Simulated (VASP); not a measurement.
Runs of VASP 6.6.1 on BN. Symmetry: Imm2, No. 44, orthorhombic system. Conventional cell: a = 2.556 Å, b = 2.575 Å, c = 3.615 Å, α = 90.00°, β = 90.00°, γ = 90.00°. B (site symmetry mm2) has 4 N at 1.57 Å as nearest neighbours. N (site symmetry mm2) has 4 B at 1.57 Å as nearest neighbours. The cell was built by a generator and isn't the measured one.

| task | level | cell | k mesh | cutoff (eV) | grid for exact exchange (PRECFOCK) | exchange at q = 0 | screening parameter | gap on the mesh (eV) | pressure (GPa) | largest force (eV/Å) |
| --- | --- | --- | --- | --- | --- | --- | --- | --- | --- | --- |
| band structure | PBE | Imm2, 5.95 Å³/atom | 9 × 7 × 9 | 520 | - | - | - | 4.38 | - | - |
| band structure | r2SCAN | Imm2, 5.95 Å³/atom | 9 × 7 × 9 | 520 | - | - | - | (b) | -3.5 | - |
| electrostatic potential | PBE | Imm2, 5.95 Å³/atom | 9 × 7 × 9 | 520 | - | - | - | 4.38 | 0.5 | 0.01 |
| band structure | PBE0 | Imm2, 5.95 Å³/atom | 7 × 5 × 7 | 520 | Normal | truncated | - | (a) | -8.4 | 0.01 |
| relaxation of cell and atoms | PBE | relaxed | 9 × 7 × 9 | 600 | - | - | - | 4.38 | 0.1 | - |
| band structure | HSE06 | Imm2, 5.95 Å³/atom | 8 × 6 × 8 | 520 | Normal | - | 0.2 1/A | 5.71 | -8.5 | 0.01 |

Alike in all rows: potentials or basis VASP PAW PBE potentials, release 64 (B, N); no spin polarisation; smearing gaussian 0.02 eV.

**Question.** Fill in the values left out.

**Answer.** (a) 6.46; (b) 4.89.

Caveats: the PAW data sets were made with another functional, which shifts forces and pressure a little (some runs); an odd mesh through Γ misses points on the zone boundary, where band edges often lie (some runs); the run breaks the cell's symmetry a little (some runs).

Timing: 6 timed runs behind this (inputs of 4 atoms) took 5.4 s to 25 min of wall time each (median 18 s), on 4 MPI ranks of Intel Xeon 6975P-C (Granite Rapids). For example: PBE band structure, 8.1 s; PBE cell relaxation, 11 s; r2SCAN band structure, 26 s; PBE0 band structure, 9.6 min; HSE06 band structure, 25 min. Launch command: `mpirun -np 4 vasp_std > vasp.out`. The times give a sense of scale, and aren't a controlled comparison. The hosts were shared, so the times are rough.
